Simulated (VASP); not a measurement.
Write the native input for VASP 6.6.1 that does the following.

| Quantity | Value |
| --- | --- |
| Task | relaxation of the atoms |
| Functional | r2SCAN |
| Potentials or basis | VASP PAW PBE potentials, release 64 (Ba_sv, O) |
| Cutoff | 520 eV |
| k mesh | 7 × 7 × 1 |
| Occupations | gaussian, width 0.03 eV |
| Spin | no spin polarisation |
| Dipole correction | yes |
| Further INCAR settings | ALGO = Normal; EDIFF = 1e-06; IBRION = 2; EDIFFG = -0.01; NSW = 90 |

The structure of BaO lies in POSCAR:

```
BaO
1.0
    3.9470700200      0.0000000000      0.0000000000
    0.0000000000      3.9470700200      0.0000000000
    0.0000000000      0.0000000000     22.3730000000
Ba O
4 4
Direct
    0.0000000000      0.0000000000      0.3128771300
    0.5000000000      0.5000000000      0.4376257100
    1.0000000000      1.0000000000      0.5623742900
    0.5000000000      0.5000000000      0.6871228700
    0.5000000000      0.5000000000      0.3128771300
    0.0000000000      1.0000000000      0.4376257100
    0.5000000000      0.5000000000      0.5623742900
    0.0000000000      1.0000000000      0.6871228700
```

The cell was built by a generator and needn't be a form met in nature.

One way to write it, as run:

INCAR

```
ALGO = Normal ; DIPOL = 0.5 0.5 0.500
EDIFF = 1E-6 ; EDIFFG = -0.01
ENCUT = 520 ; IBRION = 2
IDIPOL = 3 ; ISIF = 2
ISMEAR = 0 ; KPAR = 2
LASPH = True ; LCHARG = False
LDIPOL = True ; LMIXTAU = True
LREAL = False ; LWAVE = False
METAGGA = R2SCAN ; NELM = 120
NSW = 90 ; PREC = Accurate
SIGMA = 0.03
```

KPOINTS

```
k-points
0
Gamma
  7 7 1
```

Potentials or basis: VASP PAW PBE potentials, release 64 (Ba_sv, O).

The run is started by

```bash
$ cat potpaw_PBE.64/Ba_sv/POTCAR potpaw_PBE.64/O/POTCAR > POTCAR
$ mpirun -np 2 vasp_std > vasp.out
```

Results of the run:

```json
{
 "Energy gained by relaxing": "18.3 meV/atom",
 "Ionic steps": "13",
 "Largest force after relaxing": "0.006 eV/Å",
 "Band gap on the k mesh": "2.47 eV, indirect (least direct gap 2.55 eV)"
}
```

Caveat: the PAW data sets were made with another functional, which shifts forces and pressure a little; spin-orbit coupling is left out, which moves the levels of the heavy elements.

Run time: 42 min on 2 MPI ranks on AMD EPYC 9R45 96-Core Processor (Zen 5), on a shared host, peak memory 0.52 GiB a rank.
